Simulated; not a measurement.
Al3InN4, ordered on the wurtzite lattice (Cm) with 8 atoms a cell was put through the program (plane waves). Cell and atoms come from a relaxation with r2SCAN.

Structure:
```cif
data_structure
_symmetry_space_group_name_H-M 'P 1'
_symmetry_Int_Tables_number 1
_cell_length_a 6.1010
_cell_length_b 6.1010
_cell_length_c 5.5748
_cell_angle_alpha 116.785
_cell_angle_beta 116.785
_cell_angle_gamma 30.431
_cell_volume 92.94
loop_
_atom_site_label
_atom_site_type_symbol
_atom_site_fract_x
_atom_site_fract_y
_atom_site_fract_z
_atom_site_occupancy
Al1 Al 0.99492 0.99492 0.32674 1
Al2 Al 0.25274 0.25274 0.91637 1
N1 N 0.81206 0.81206 0.12166 1
N2 N 0.06342 0.06342 0.72556 1
Al3 Al 0.50522 0.50522 0.83870 1
In1 In 0.74954 0.74954 0.41997 1
N3 N 0.32628 0.32628 0.68593 1
N4 N 0.54582 0.54582 0.21507 1
```

Abridged output:
```
scf.n_extra_bands = 6 over 21 filled bands (N_el = 42.0): the run solves 27 bands
Crystal: 8 atoms, lattice volume = 92.936 Å³
Basis set: ecut = 420 eV, 1829 PW (Γ)
Bands: 27, of which v1, the nominal top of the filled ones, is band 21 counted from 1 (20 counted from 0)
Symmetry: 2 space group operations
Space group: Cm (ITA 8)
k-points: 114 of 384 (time reversal used)
preconditioner: auto → Resta (q_TF=auto, 2.390 Å⁻¹)  ε∞=4.5  [insulator: Δε(μ)=2.303 eV  σ=0.020 eV  ℏωp=25.0 eV]
NSCF: frozen V_eff on 94 k-points
SCF converged after 7 iterations
Free energy (F): -8753.703290 eV
Fermi energy:    9.418698 eV
--- Forces (eV/Å), atoms counted from 1 ---
  atom   1  Al      0.00802      0.00000      0.07130
  atom   2  Al    -0.09539      0.00000      0.00535
  atom   3  N       0.03239      0.00000    -0.04336
  atom   4  N       0.01375      0.00000    -0.00972
  atom   5  Al      0.10819      0.00000    -0.00166
  atom   6  In    -0.03101      0.00000    -0.05706
  atom   7  N       0.02939      0.00000      0.06916
  atom   8  N     -0.06535      0.00000    -0.03403
--- Stress (GPa, compression-positive) ---
        4.377726       0.000000       0.017528
        0.000000       4.387414       0.000000
        0.017460       0.000000       4.300198
  P = ⅓ Tr σ = 4.3551 GPa (43.551 kbar)
--- Band table (eV; the first three rows and the last of 114) ---
  k-point 0: bands = […, 6.6785, 7.1370, 7.2315, 7.9489, 8.0415, 8.2613, 10.5432, 12.6352, 13.0925, 13.6121, …]
  k-point 1: bands = […, 6.6087, 6.8275, 7.1778, 7.4761, 7.9092, 8.2222, 11.1180, 12.6628, 13.3563, 13.9537, …]
  k-point 2: bands = […, 6.4848, 6.6986, 6.9188, 7.1453, 7.7166, 8.1188, 12.0225, 12.8867, 13.8888, 14.6856, …]
  k-point 113: bands = […, 6.2899, 6.7711, 7.0593, 7.1940, 7.7671, 7.9768, 12.6680, 13.1318, 14.4760, 15.0323, …]
```

Task: Which of these blocks stood in the input: relax, gw, phonons, dielectric, magnetization (spin_orbit)?

Result: None of them. A single point prints forces and stress when the output block asks for them.

Task: Which k mesh was typed?

Result: 8×8×6, Γ-centred. The answer isn't unique; the calculation gave this one.

Task: How were the bands filled?

Result: With smearing of width σ = 0.02 eV (Fermi-Dirac in this run).

Task: Which functional?

Result: PBE. There is no exchange loop, so no exact exchange. The compression on the r2SCAN cell fits PBE, which tends to larger cells. The lines shown narrow the functional down without fixing it; this is the one that was run.

Run as `dft run input.yaml --threads 4 --pin off --max-ram 6451MiB --backend cpu --events-out ev --progress --plain --runs-dir out`. Wall time 12 s on 4 threads of Arm Neoverse V1 (shared host); peak host memory 0.57 GiB.

No spin polarisation and no zero-point or thermal motion; the cell was built from a prototype and may be hypothetical.

Spin-orbit coupling is left out.
